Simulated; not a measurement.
# What DFT gives for SiAs

```
Si As
1.0
     0.00000    2.77180    2.77180
     2.77180    0.00000    2.77180
     2.77180    2.77180    0.00000
Si As
1 1
Direct
  0.00000 0.00000 0.00000
  0.25000 0.25000 0.25000
```

Single point with r2SCAN, no spin polarisation. Cutoff 500 eV, PAW datasets, 10×10×10 Γ-centred k mesh, fermi-dirac filling (width 0.1 eV).

**Charges.** Bader charges in e: Si +0.85, As -0.85. In the mean Si gives up most and As takes most.
**Formation energy.** 0.41 eV an atom against the elements' usual phases (free molecules for gases, crystals otherwise, with no correction for O₂ or N₂), so at this geometry it isn't bound against them. Relaxing would lower it.
**Stress.** The pressure is 3.7 GPa (compression positive), so with the atoms held at these fractions the cell would first expand.
**Electronic structure.** It is a metal, with about 1.8 states/eV a cell as the mean within 0.25 eV of the Fermi level, mostly Si p (34 %), As p (26 %) and Si s (20 %).

Origin: a known structure type with other elements, at an estimated volume, so it need not be a known compound. Caveats: many states at the Fermi level without spin polarisation, so a magnetic state may lie lower.

Run time: the run behind this (2 atoms in its input) took 17 s on one thread (processor not recorded). The program was a development build.
